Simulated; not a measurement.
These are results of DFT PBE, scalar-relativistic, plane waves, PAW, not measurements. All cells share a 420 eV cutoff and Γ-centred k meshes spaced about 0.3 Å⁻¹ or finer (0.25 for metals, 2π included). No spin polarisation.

All energies are static (0 K, no zero-point motion).

Two relaxed structures of Si5Mo2:

A. Space group C2/m (No. 12), monoclinic, a = 8.452 Å, b = 6.322 Å, c = 4.630 Å, β = 117.9°. Around Si on a site of symmetry 2/m lie 4 Si at 2.47 Å and 4 Mo at 2.64 Å; Si on a site of symmetry 1 is surrounded by 4 Si at 2.38–2.48 Å, 3 Mo at 2.59–2.64 Å and 1 Si at 2.97 Å; Mo has 8 Si at 2.59–2.64 Å.

B. Space group Amm2 (No. 38), orthorhombic, a = 5.240 Å, b = 7.446 Å, c = 5.703 Å. Si on a site of symmetry m is surrounded by 1 Si at 2.32 Å, 1 Si at 2.46 Å, 2 Si at 2.66 Å, 4 Mo at 2.72–2.78 Å and 3 Si at 2.94–3.03 Å; around Si on a second site of symmetry m lie 4 Mo at 2.66–2.69 Å, 2 Si at 2.66 Å and 2 Si at 2.85 Å; around Si on a site of symmetry mm2 lie 2 Si at 2.32 Å, 2 Si at 2.46 Å and 2 Mo at 2.51 Å; Mo has 9 Si at 2.51–2.78 Å and 2 Mo at 2.56–2.68 Å.

**Question.** Which would you expect to be lower, and how large is the difference?

**Answer.** B is lower, by 25 meV/atom. A has space group C2/m (No. 12), 15.6 Å³/atom and no gap on its mesh; B has space group Amm2 (No. 38), 15.9 Å³/atom and no gap. Counting Si atoms around Mo (those within 1.25 times the shortest such distance or 1.15 times the sum of covalent radii, 1.27 where that leaves under three), A has Mo 8 and B has Mo 9. A holds Si–Si bonds in all directions (shortest 2.38 Å); B holds Si–Si nets (shortest 2.32 Å). Even the lower one lies +0.19 eV/atom against the reference forms of the elements (uncorrected), so neither is stable at this level. Both come from trial cells of a structure search, whose lowest cell (P1, 15.6 Å³/atom) lies 289 meV/atom below the lower of the two.

For metals, differences of a few meV/atom aren't resolved. Trial moments fell under 0.15 μB along the way in C2/m and Amm2; another start might hold them. With atoms moved at random, A went lower on a coarse mesh, which no converged run confirmed. Other cells relaxed within their symmetry can be saddle points. Some types were kept out of the candidates beforehand, so the set may lack a known form.

Wall time of the runs with 7 atoms in the input, where recorded: PBE single point (2 runs), 21 to 26 s each; PBE cell relaxation (3 runs), 92 s to 4.1 min each. They ran on one thread of Arm Neoverse V2. Launch command: `dft run input.yaml --threads 1 --pin off --max-ram 2560MiB --backend cpu --events-out ev --progress --plain --runs-dir out`. The times give a sense of scale, and aren't a controlled comparison. The hosts were shared, so the times are rough. The program was a development build.
